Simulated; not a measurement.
The guess for AlB2Sb3 was proposed by analogy with related compounds (P3m1, No. 156). Its size is a guess.

```cif
data_structure
_symmetry_space_group_name_H-M 'P3m1'
_symmetry_Int_Tables_number 156
_cell_length_a 3.7940
_cell_length_b 3.7940
_cell_length_c 9.2920
_cell_angle_alpha 90.000
_cell_angle_beta 90.000
_cell_angle_gamma 120.000
_cell_volume 115.83
loop_
_atom_site_label
_atom_site_type_symbol
_atom_site_symmetry_multiplicity
_atom_site_Wyckoff_symbol
_atom_site_fract_x
_atom_site_fract_y
_atom_site_fract_z
_atom_site_occupancy
Al1 Al 1 a 0.00000 0.00000 0.00000 1
B1 B 1 c 0.66667 0.33333 0.33333 1
B2 B 1 b 0.33333 0.66667 0.66667 1
Sb1 Sb 1 c 0.66667 0.33333 0.58333 1
Sb2 Sb 1 a 0.00000 0.00000 0.25000 1
Sb3 Sb 1 b 0.33333 0.66667 0.91667 1
```

The calculation used DFT PBE, scalar-relativistic, plane waves, PAW. Cutoff 420 eV, Gaussian smearing, Γ-centred meshes. Cell and atoms relax first on a coarse mesh, the cell is then made exact in the group found at 0.06 to 0.08 Å, and last on a converged mesh; the steps can't lower the symmetry of their start. No spin polarisation.

A guess keeps its type if space group and coordination stay and the shape of the cell changes little (axis ratios within about 15 %, angles within 6°); the volume may change.

Question: Does this structure survive the relaxation?

Answer: It keeps its type. The symmetry stays P3m1 (No. 156). The volume per atom grows by 13.9 %, from 19.3 to 22.0 Å³. The shortest distance goes from 2.32 Å (Al–Sb and B–Sb) to 2.29 Å (B–Sb). The ratio c/a of the conventional cell changes by a factor of 1.03. Counting neighbours within 15 % of an atom's shortest distance, the start has Al 4, B 4, Sb 4 and the end Al 4, B 4, Sb 4.

The zero of energy is the elements' standard structures at the same level; no fitted shifts are applied.

Question: At what energy does it end?

Answer: +0.36 eV/atom. The separate elements lie lower, so it is unstable against them.

The last run used a 12×12×4 mesh (in the run's order of axes) for its 6-atom cell and Gaussian smearing of 0.10 eV. These runs have no spin–orbit coupling, which can matter for Sb. Symmetry constrained the relaxation, so the result can be a saddle point. Another cell of the same search, in Cmc2_1, lies 76 meV/atom lower, so this cell isn't the stable form at this level.

Cost: 3 of the runs behind this (PBE cell relaxation; inputs of 6 to 12 atoms) took 22 s to 5.6 min of wall time each, on one thread of Intel Xeon at 2.7 GHz. Launch command: `dft run input.yaml --threads 1 --pin off --max-ram 2560MiB --backend cpu --events-out ev --progress --plain --runs-dir out`. The hosts were shared, so the times are rough. The program was a development build.
